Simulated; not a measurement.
Method: DFT PBE, scalar-relativistic, plane waves, PAW. Settings: cutoff 420 eV, Γ-centred meshes spaced at most about 0.3 Å⁻¹, and about 0.25 Å⁻¹ or finer for metals (2π included), Gaussian smearing. No spin polarisation.

Temperature and zero-point effects are left out.

Compare these two cells of Zn2GaO2, each relaxed at this level.

A.

```cif
data_structure
_symmetry_space_group_name_H-M 'P4/mmm'
_symmetry_Int_Tables_number 123
_cell_length_a 5.3369
_cell_length_b 5.3369
_cell_length_c 3.5709
_cell_angle_alpha 90.000
_cell_angle_beta 90.000
_cell_angle_gamma 90.000
_cell_volume 101.71
loop_
_atom_site_label
_atom_site_type_symbol
_atom_site_symmetry_multiplicity
_atom_site_Wyckoff_symbol
_atom_site_fract_x
_atom_site_fract_y
_atom_site_fract_z
_atom_site_occupancy
Zn1 Zn 2 e 0.50000 0.00000 0.50000 1
Ga1 Ga 1 c 0.50000 0.50000 0.00000 1
O1 O 2 f 0.50000 0.00000 0.00000 1
```

B.

```cif
data_structure
_symmetry_space_group_name_H-M 'P-3m1'
_symmetry_Int_Tables_number 164
_cell_length_a 3.3352
_cell_length_b 3.3352
_cell_length_c 8.1541
_cell_angle_alpha 90.000
_cell_angle_beta 90.000
_cell_angle_gamma 120.000
_cell_volume 78.55
loop_
_atom_site_label
_atom_site_type_symbol
_atom_site_symmetry_multiplicity
_atom_site_Wyckoff_symbol
_atom_site_fract_x
_atom_site_fract_y
_atom_site_fract_z
_atom_site_occupancy
Zn1 Zn 2 d 0.66667 0.33333 0.64699 1
Ga1 Ga 1 a 0.00000 0.00000 0.00000 1
O1 O 2 d 0.33333 0.66667 0.64757 1
```

Question: Which is lower in energy, and by how much?

Answer: B is lower, by 0.38 eV/atom. A has space group P4/mmm (No. 123), 20.3 Å³/atom and no gap on its mesh; B has space group P-3m1 (No. 164), 15.7 Å³/atom and no gap. Counting O atoms around Ga and Zn (those within 1.25 times the shortest such distance or 1.15 times the sum of covalent radii, 1.27 where that leaves under three; a plus sign parts nearer from farther groups; the shortest distance is added where it exceeds 1.18 times the sum of covalent radii), A has Zn 2, Ga 4 from 2.7 Å and B has Zn 3+1, Ga 6 from 3.5 Å. In A, Zn has 2 O at 1.79 Å; around Ga lie 4 O at 2.67 Å (long against the sum of covalent radii); O has 2 Zn at 1.79 Å and 2 Ga at 2.67 Å. In B, Zn has 3 O at 1.93 Å, 1 O at 2.40 Å, 3 Zn at 3.07 Å, 6 Zn at 3.34 Å and 3 Ga at 3.46 Å; Ga is surrounded by 6 Ga at 3.34 Å, 6 O at 3.46 Å and 6 Zn at 3.46 Å; O has 3 Zn at 1.93 Å, 1 Zn at 2.40 Å, 3 O at 3.08 Å, 6 O at 3.34 Å and 3 Ga at 3.46 Å. Both come from invented guesses.

Weakly bound directions are ill-defined at this level, which has no dispersion term (P-3m1), and this can change margins and order among such cells. In P4/mmm, P-3m1 an odd number of electrons in the primitive cell allows no gap without spin; a larger cell or a magnetic state could open one. Cells relaxed within their symmetry can be saddle points.
